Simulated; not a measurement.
**GdBi in the zincblende structure**

Level of theory: DFT, HSE06, scalar-relativistic, collinear spin; plane waves to 420 eV with PAW datasets, Γ-centred 4×4×4 mesh, 0.05 eV Gaussian smearing; PAW files: the program's generated set soft_2.

```
CELL_PARAMETERS angstrom
0.00000 3.56201 3.56201
3.56201 0.00000 3.56201
3.56201 3.56201 0.00000
ATOMIC_POSITIONS crystal
Gd 0.00000 0.00000 0.00000
Bi 0.25000 0.25000 0.25000
```

This is a trial structure: such lanthanide and actinide compounds mostly take the rock-salt structure.

The volume is at zero pressure for this level.

```
Space group                                  : F-43m (No. 216)
Volume                                       : 45.19 Å³/atom
Band gap                                     : 1.71 eV
Smallest direct gap                          : 1.71 eV (over both spins)
Magnetic state                               : ferromagnetic (the only order tried)
Site spin moments                            : Gd 7.06; Bi -0.06 μB
Spin moment of the cell                      : 7.00 μB
f electrons (orthogonalised atomic orbitals) : Gd 7.02
Pressure derivative B0′                      : 4.0
```

Question: What does HSE06 give for the bulk modulus (Birch–Murnaghan)?

Answer: 35 GPa.

Within 0.6 eV of the edges the projected states are 69 % Bi 6p at the top of the valence band and 93 % Gd 5d at the bottom of the conduction band. The valence edge mixes anion p with metal states, so the bond is partly covalent and the gap isn't a plain transfer from Bi to Gd.

Hund's first rule gives Gd³⁺ with 7 f electrons 7 unpaired spins, a spin moment of 7 μB; the run has 7.06 μB on Gd (atomic spheres) and 7.02 f electrons on orthogonalised orbitals. The moment is close to the ion's, so in this run the shell is localised and nearly fully polarised.

For elements this heavy, spin–orbit coupling would shift levels and gaps; it isn't included here. The run wasn't fully tested for a lower electronic state. Pressures of hybrids are less tightly converged. Site moments are of spin, integrated over atomic spheres. No antiparallel order was tried.

Timing: 5 of the runs behind this (HSE06 single point; inputs of 2 atoms) took 50 s to 4.9 min of wall time each (median 52 s), on 4 threads (processor not recorded). The program was a development build.
